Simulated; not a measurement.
ZnO, ZnS, ZnSe: one prototype (rocksalt), with O, S, Se on the same site. Each was relaxed with r2SCAN, and the gaps are read on those cells (d direct, i indirect). No spin polarisation and no zero-point or thermal terms; whether a cell exists isn't addressed.

(1) Order them by the r2SCAN gap, smallest first (an overlap counts as negative).
A. ZnSe
B. ZnO
C. ZnS

(2) And by the lattice length a, shortest first.
A. ZnO
B. ZnS
C. ZnSe

## Answers

(1) A (-0.66 eV), C (0.13 eV), B (1.57 eV).

(2) A (4.268 Å), B (5.062 Å), C (5.318 Å).

Spin-orbit coupling is left out.

Where bands overlap the cell is a metal at that level, and these k meshes limit energies, forces and stress.

Cost: 13 timed runs behind this (inputs of 2 atoms) needed 1.2 to 14 s of wall time each (median 3.1 s), on 2 threads of Arm Neoverse V1 (where recorded). Some hosts were shared with other jobs. The program was a development build.
